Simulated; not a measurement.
Input and command of a calculation (plane waves; scalar-relativistic PAW potentials unless the input names others):

```yaml
crystal:
  lattice:
    - [-2.7934420837, 2.7934420837, 2.7934420837]
    - [2.7934420837, -2.7934420837, 2.7934420837]
    - [2.7934420837, 2.7934420837, -2.7934420837]
  atoms:
    - { symbol: Ta, position: [0.437675377, 0.437675377, 0.437675377] }
    - { symbol: Ta, position: [0.562324623, 0.0, 0.0] }
    - { symbol: Ta, position: [0.0, 0.0, 0.562324623] }
    - { symbol: Ta, position: [0.0, 0.562324623, 0.0] }
    - { symbol: O, position: [0.0, 0.0, 0.0] }
basis:
  ecutwfc: 420
kpoints:
  mp_grid: { grid: [10, 10, 10] }
  KSPACING: 60
hamiltonian:
  xc: pbe
scf:
  occupations: { method: gaussian, width: 0.1 }
  max_iter: 60
output:
  forces: true
  eigenvalues: true
  stress: true
relax:
  adjacent_minimum: "off"
  f_tol: 0.01
  max_steps: 80
  cell: { stress_tol: 0.05 }
```

```bash
dft run input.yaml --threads 1 --pin off --max-ram 2560MiB --backend cpu --events-out ev --progress --plain --runs-dir out
```

Task: What is wrong with this input?

Result: The program refuses it, because of a keyword of another program (kpoints.KSPACING: not typed → 60). Without that key it is accepted.

Abridged log:
```
Error: YAML parse error: error: line 16 column 3: unknown field `KSPACING`, expected one of mp_grid, list, band_path, initial_grid, further_shifts
  --> <input>:16:3
   |
14 | kpoints:
15 |   mp_grid: { grid: [10, 10, 10] }
16 |   KSPACING: 60
   |   ^ unknown field `KSPACING`, expected one of mp_grid, list, band_path, initial_grid, further_shifts
17 | hamiltonian:
18 |   xc: pbe
   |
```